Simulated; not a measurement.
## Ga2Se3 — field gradients at the nuclei

The cell is a COD entry whose atoms were relaxed with PBE, the cell held.

Space group Cc (No. 9); a = 6.6600, b = 11.6500, c = 6.6600 Å, β = 108.12°.

| site | Wyckoff | site symmetry | x | y | z |
| --- | --- | --- | --- | --- | --- |
| Ga1 | 4a | 1 | 0.5298 | 0.2524 | 0.0048 |
| Ga3 | 4a | 1 | 0.4996 | 0.9144 | 0.0017 |
| Se5 | 4a | 1 | 0.6396 | 0.7362 | 0.8940 |
| Se7 | 4a | 1 | 0.6722 | 0.0783 | 0.8880 |
| Se9 | 4a | 1 | 0.1290 | 0.9199 | 0.8591 |

One atom of each set is listed; the run and its k-mesh use a cell of 10 atoms with edges of 6.71, 6.71, 6.66 Å.

Computed with an electronic-structure code: DFT, r2SCAN, plane waves and PAW, scalar-relativistic, 500 eV cutoff, Γ-centred 8×8×7 k-points, Fermi–Dirac smearing 0.02 eV.

Conventions: |V_zz| ≥ |V_yy| ≥ |V_xx|, η = (V_xx − V_yy)/V_zz, C_Q = eQV_zz/h. ν_Q = 3|C_Q|/[2I(2I − 1)].

⁶⁹Ga: I = 3/2, Q = 171.0 mb. Nuclear quadrupole moments: year-2017 set (Pyykkö).

```json
{"site": "Ga1", "atoms": "2", "first shell": "4 Se at 2.36–2.48 Å", "C_Q (MHz)": "-19.3", "η": "0.34", "ν_Q (MHz)": "9.64"}
{"site": "Ga3", "atoms": "2", "first shell": "4 Se at 2.35–2.47 Å", "C_Q (MHz)": "-22.0", "η": "0.18", "ν_Q (MHz)": "11.0"}
```

At Ga1 and Ga3 V_zz points along its shortest bond, to Se (within 4°) in each case.

Se has no stable isotope with a ground-state quadrupole moment in the table, so these sites are left out.

The largest force is 0.4 eV/Å, so the atoms aren't at the calculated equilibrium and relaxing them would move these values.

The run behind this (10 atoms in its input) took 92 s (wall time) on 4 threads of AMD EPYC 9R14 (Zen 4), with a peak memory of 2.9 GiB. Launch command: `dft run input.yaml --threads 4 --pin off --max-ram 8192MiB --backend cpu --events-out ev --progress --plain --runs-dir out`. The host was shared, and the program was a development build.
